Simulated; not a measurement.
# LDA, PBE, PBEsol and r²SCAN on CrN

```
Cr N
1.0
     0.00000    2.07311    2.07311
     2.07311    0.00000    2.07311
     2.07311    2.07311    0.00000
Cr N
1 1
Cartesian
  0.0000 0.0000 0.0000
  2.0731 2.0731 2.0731
```

Atoms are numbered in the order listed.

Conventional cell: a = 4.146 Å, b = 4.146 Å, c = 4.146 Å, α = 90.00°, β = 90.00°, γ = 90.00°. Cr (atom 1) has 6 N at 2.07 Å as nearest neighbours. Around N (atom 2) lie 6 Cr at 2.07 Å.

The cell was built from the rocksalt type and relaxed in the same program, and has space group Fm-3m; it needn't be a known or the stable phase.

The magnetic state is the one reached from the start moments; no search over orders was made, so it needn't be the ground state.

One fixed cell is solved with several functionals by LAPW (all electrons), scalar-relativistically. A positive pressure means that the functional wants a larger cell.

Numerical set-up: a Γ-centred 13×13×13 k mesh, Fermi–Dirac smearing of 0.08 eV, basis error target 1 meV/atom, spin-polarised from start moments Cr1 3 μB.

| setting | P (GPa) | spin moment on Cr1 (μB) | lowest spin-up level at Γ above −25 eV, from the valence-band top or, without a gap, the Fermi level (eV) |
| --- | --- | --- | --- |
| PBE | 0.24 | ? | -17.53 |
| LDA | -25.33 | 1.92 | -17.47 |
| PBEsol | -12.80 | 2.20 | -17.57 |
| r²SCAN | 6.89 | 2.69 | ? |

(1) What belongs in the row "PBE", column "spin moment on Cr1 (μB)"?

(2) Fill in "lowest spin-up level at Γ above −25 eV, from the valence-band top or, without a gap, the Fermi level (eV)" for the row "r²SCAN".

Results:

(1) 2.35.

(2) -18.03.

Cost: 4 timed runs behind this (inputs of 2 atoms) needed 30 to 48 s of wall time each, on one thread (processor not recorded). The program was a development build.
